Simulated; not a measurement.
A simulated pattern of a form of TmB4. Kinematic powder pattern with Cu Kα radiation (1.5418 Å), neutral-atom form factors and the Lorentz–polarisation factor, no thermal motion; peaks from 8° to 90° over 1 % of the strongest.

```tsv
2θ (°)	d (Å)	I (%)
20.51	4.330	100
24.05	3.701	63
25.88	3.442	40
31.81	2.813	71
33.25	2.695	78
35.62	2.521	69
41.45	2.178	82
41.72	2.165	20
48.73	1.869	27
49.24	1.850	12
49.75	1.833	21
53.22	1.721	12
53.88	1.702	22
55.99	1.642	28
56.46	1.630	16
57.63	1.599	13
59.20	1.561	12
60.72	1.525	20
63.35	1.468	20
64.57	1.443	3.7
66.47	1.407	7.2
69.81	1.347	8.7
69.96	1.345	9.3
70.78	1.331	10
72.60	1.302	19
75.03	1.266	15
75.43	1.260	6.6
75.97	1.252	11
77.35	1.234	2.6
79.15	1.210	14
81.05	1.186	5.3
83.19	1.161	6.2
84.42	1.147	1.8
85.28	1.138	5.0
86.83	1.122	9.9
88.06	1.109	5.1
88.38	1.106	3.3
89.40	1.096	5.2
```

The cell is a computed one, relaxed with DFT PBE, scalar-relativistic, plane waves, PAW, and for the lanthanide a 4f-in-core norm-conserving potential, from a structure search; it needn't be the ground state.

Question: Which cell and structure give it?

Answer: Space group Pmmm (No. 47), orthorhombic, a = 3.442 Å, b = 3.701 Å, c = 4.330 Å. Around Tm lie 8 B at 2.65 Å and 8 B at 2.91 Å; around B on a site of symmetry mm2 lie 1 B at 1.58 Å, 2 B at 1.67 Å and 4 Tm at 2.65 Å; B on a site of symmetry m2m is surrounded by 2 B at 1.67 Å, 1 B at 1.79 Å, 1 B at 1.91 Å and 4 Tm at 2.91 Å.

```cif
data_structure
_symmetry_space_group_name_H-M 'Pmmm'
_symmetry_Int_Tables_number 47
_cell_length_a 3.4423
_cell_length_b 3.7009
_cell_length_c 4.3300
_cell_angle_alpha 90.000
_cell_angle_beta 90.000
_cell_angle_gamma 90.000
_cell_volume 55.16
loop_
_atom_site_label
_atom_site_type_symbol
_atom_site_symmetry_multiplicity
_atom_site_Wyckoff_symbol
_atom_site_fract_x
_atom_site_fract_y
_atom_site_fract_z
_atom_site_occupancy
Tm1 Tm 1 c 0.00000 0.00000 0.50000 1
B1 B 2 t 0.50000 0.50000 0.68226 1
B2 B 2 o 0.50000 0.75809 0.00000 1
```

This is the computed cell; others can give like lines, and the light atoms scatter too little for the pattern to fix their sites.

The lanthanide is trivalent by construction, without f bands, f moments or other valences.

One of the runs behind this, the PBE cell relaxation (5 atoms in its input), took 84 s of wall time on one thread of Intel Xeon Platinum 8375C (Ice Lake), with a peak memory of 0.57 GiB. Launch command: `dft run input.yaml --threads 1 --pin off --max-ram 2816MiB --backend cpu --events-out ev --progress --plain --runs-dir out`. The host was shared with other jobs. The program was a development build.
